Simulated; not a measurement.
SnS (zincblende), relaxed with r2SCAN in a plane-wave code. The symmetry is F-43m (No. 216, cubic); a = 6.480 Å in the conventional setting, 34.02 Å³ an atom. Sn is surrounded by 4 S at 2.81 Å; S is surrounded by 4 Sn at 2.81 Å.

The axes x, y and z are those of this cell:
```yaml
crystal:
  lattice:
    - [0.00000, 3.24013, 3.24013]
    - [3.24013, 0.00000, 3.24013]
    - [3.24013, 3.24013, 0.00000]
  atoms:
    - { symbol: Sn, position: [0.00000, 0.00000, 0.00000] }
    - { symbol: S, position: [0.25000, 0.25000, 0.25000] }
```

Unstrained: The HSE06 gap is indirect, 0.471 eV (W to X), below the direct gap of 1.135 eV at X. Meshes: HSE06 6×6×6. Strains are changes of length per length. After each strain the atoms were relaxed again with r2SCAN within the symmetry that the strain leaves, so tilts or polar shifts that break it weren't tested; points keep the names that they have in the unstrained zone. No spin polarisation and no zero-point or thermal motion; the cell was built from a prototype and may be hypothetical.

Question: Apply uniaxial -0.85 % along [111], other directions held. How far does the gap move, against the unstrained cell?

Answer: HSE06: the gap goes from 0.471 to 0.439 eV (-0.032 eV).

Spin-orbit coupling is left out, which matters wherever the heavy atoms make up the band edges.

Run times: of two timed runs behind this (HSE06 single point; inputs of 2 atoms), the shorter needed 42 s of wall time and the longer 1.8 min, on 2 to 4 threads (processor not recorded). The program was a development build.
